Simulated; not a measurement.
A N vacancy in wurtzite BN, 95 atoms, charge 0

All numbers come from an electronic-structure code (PAW, plane waves, no spin–orbit coupling) at the single k point (¼, ¼, ¼) without its symmetry partners. The atoms were relaxed with PBEsol in a fixed cell; other functionals are single points on those atoms unless said otherwise. The valence top and gap of the host come from its small cell on a dense mesh, with the band extrema sought between the mesh points, lined up by the mean potential, PBEsol gap 4.96 eV, HSE06 gap 6.52 eV.

Relaxed structure:

```cif
data_structure
_symmetry_space_group_name_H-M 'P 1'
_symmetry_Int_Tables_number 1
_cell_length_a 7.6230
_cell_length_b 8.8023
_cell_length_c 8.4066
_cell_angle_alpha 90.000
_cell_angle_beta 90.000
_cell_angle_gamma 90.000
_cell_volume 564.08
loop_
_atom_site_label
_atom_site_type_symbol
_atom_site_fract_x
_atom_site_fract_y
_atom_site_fract_z
_atom_site_occupancy
B1 B 0.00031 0.16673 0.00052 1
B2 B 0.99950 0.16600 0.50045 1
B3 B 0.33367 0.16695 0.00105 1
B4 B 0.33306 0.16627 0.50089 1
B5 B 0.16684 0.41673 0.00121 1
B6 B 0.16487 0.41604 0.50108 1
B7 B 0.00092 0.66677 0.99990 1
B8 B 0.99895 0.66683 0.50021 1
B9 B 0.66690 0.16706 0.00080 1
B10 B 0.66465 0.16801 0.50073 1
B11 B 0.50067 0.41730 0.00076 1
B12 B 0.49209 0.41794 0.50802 1
B13 B 0.33459 0.66677 0.00061 1
B14 B 0.33009 0.66050 0.50814 1
B15 B 0.16742 0.91669 0.00077 1
B16 B 0.16749 0.91450 0.50063 1
B17 B 0.83366 0.41680 0.00002 1
B18 B 0.83130 0.41678 0.49990 1
B19 B 0.66918 0.66779 0.99722 1
B20 B 0.66416 0.66521 0.49241 1
B21 B 0.50056 0.91691 0.99994 1
B22 B 0.49977 0.91518 0.49996 1
B23 B 0.83389 0.91704 0.99935 1
B24 B 0.83297 0.91634 0.49989 1
B25 B 0.16758 0.08336 0.25060 1
B26 B 0.16629 0.08288 0.75055 1
B27 B 0.00039 0.33363 0.25049 1
B28 B 0.99925 0.33297 0.75053 1
B29 B 0.50049 0.08375 0.25040 1
B30 B 0.49958 0.08318 0.75045 1
B31 B 0.33459 0.33520 0.25135 1
B32 B 0.33201 0.33279 0.75195 1
B33 B 0.16972 0.58346 0.25101 1
B34 B 0.16526 0.58264 0.75159 1
B35 B 0.00109 0.83357 0.24978 1
B36 B 0.99955 0.83295 0.74999 1
B37 B 0.83360 0.08417 0.25015 1
B38 B 0.83278 0.08315 0.75006 1
B39 B 0.66612 0.33543 0.25151 1
B40 B 0.66609 0.33306 0.75107 1
B41 B 0.50997 0.58801 0.24379 1
B42 B 0.49895 0.58288 0.75091 1
B43 B 0.33549 0.83191 0.25142 1
B44 B 0.33285 0.83310 0.75107 1
B45 B 0.83546 0.58395 0.24819 1
B46 B 0.83207 0.58272 0.74810 1
B47 B 0.66833 0.83413 0.24811 1
B48 B 0.66565 0.83278 0.74794 1
N1 N 0.00073 0.16697 0.18774 1
N2 N 0.99956 0.16619 0.68758 1
N3 N 0.33424 0.16765 0.18819 1
N4 N 0.33272 0.16636 0.68798 1
N5 N 0.16763 0.41709 0.18823 1
N6 N 0.16553 0.41613 0.68831 1
N7 N 0.00275 0.66688 0.18718 1
N8 N 0.99894 0.66630 0.68683 1
N9 N 0.66700 0.16778 0.18820 1
N10 N 0.66599 0.16673 0.68761 1
N11 N 0.50173 0.41927 0.18927 1
N12 N 0.49829 0.41566 0.69027 1
N13 N 0.33732 0.66656 0.18926 1
N14 N 0.33133 0.66597 0.69025 1
N15 N 0.16829 0.91654 0.18813 1
N16 N 0.16649 0.91606 0.68754 1
N17 N 0.83419 0.41722 0.18714 1
N18 N 0.83247 0.41625 0.68711 1
N19 N 0.67200 0.66908 0.18227 1
N20 N 0.66364 0.66513 0.68295 1
N21 N 0.50118 0.91705 0.18715 1
N22 N 0.49945 0.91635 0.68703 1
N23 N 0.83461 0.91772 0.18677 1
N24 N 0.83281 0.91624 0.68655 1
N25 N 0.16712 0.08210 0.43776 1
N26 N 0.16690 0.08333 0.93790 1
N27 N 0.99857 0.33275 0.43769 1
N28 N 0.00008 0.33328 0.93774 1
N29 N 0.49934 0.08310 0.43767 1
N30 N 0.50012 0.08360 0.93768 1
N31 N 0.33200 0.33480 0.43860 1
N32 N 0.33330 0.33350 0.93875 1
N33 N 0.16718 0.58207 0.43835 1
N34 N 0.16713 0.58324 0.93830 1
N35 N 0.00011 0.83297 0.43714 1
N36 N 0.00052 0.83342 0.93719 1
N37 N 0.83214 0.08395 0.43740 1
N38 N 0.83345 0.08358 0.93732 1
N39 N 0.66232 0.33806 0.43846 1
N40 N 0.66690 0.33348 0.93803 1
N41 N 0.50104 0.58377 0.93721 1
N42 N 0.33632 0.82790 0.43845 1
N43 N 0.33381 0.83352 0.93800 1
N44 N 0.83139 0.58266 0.43524 1
N45 N 0.83414 0.58333 0.93542 1
N46 N 0.66551 0.83178 0.43528 1
N47 N 0.66715 0.83381 0.93522 1
```

Chemical potentials μ are those of reference phases of the elements at zero temperature by the same functional (the usual solids, diamond for C, grey Sn, and the molecules H2, N2, O2, F2, Cl2, Br2 and S8).

```
functional  E(defect) − E(host) − Σ nμ + q·E_VBM (eV)  monopole (eV)  alignment (eV)  formation energy at E_F = VBM (eV)  moment (μB)  wall time, shared host
    PBEsol                                       8.02           0.00            0.00                                8.02          1.0       50 s (relaxation)
     HSE06                                       8.28           0.00            0.00                                8.28          1.0                 2.5 min
```

HSE06 one-electron levels near the gap (the ten most localised at most), from the host's valence top:

```tsv
level (eV)	spin	filling	atoms sharing it	element of the atom with most weight
0.07	down	1.00	11.6	B
3.81	up	1.00	7.3	B
5.79	down	0.00	9.2	B
5.90	up	0.00	8.8	B
5.98	up	0.00	9.3	B
6.32	down	0.00	12.2	B
6.34	down	0.00	12.1	B
```

All elements are taken at their own reference at once; growth conditions shift these energies, within the limits that competing phases set.

One k point and a cell of this size can leave errors of several tenths of an eV in such numbers.

Wall time of the runs, where recorded: PBEsol single point (4 runs, 4 to 96 atoms), 0.7 to 3.6 s each on 7 to 8 threads, plus one NVIDIA GB300 GPU for 3 of the runs; PBEsol relaxation (95 atoms), 6.8 s on one NVIDIA GB200 GPU, with 8 threads; HSE06 single point (5 runs, 4 to 96 atoms), 12 s to 12 min each on 7 to 8 threads, plus one NVIDIA GB200 or GB300 GPU for 4 of the runs. They ran on 7 to 8 threads of Arm Neoverse V2, plus one NVIDIA GB200 or GB300 GPU for 8 of the runs. Launch command of the longest: `dft run in.yaml --threads 8 --pin off --max-ram 118750MiB --runs-dir r --events-out ev --progress --plain --backend cuda --devices 0,`. The times give a sense of scale, and aren't a controlled comparison. The machines were shared with other jobs. The program was a development build.
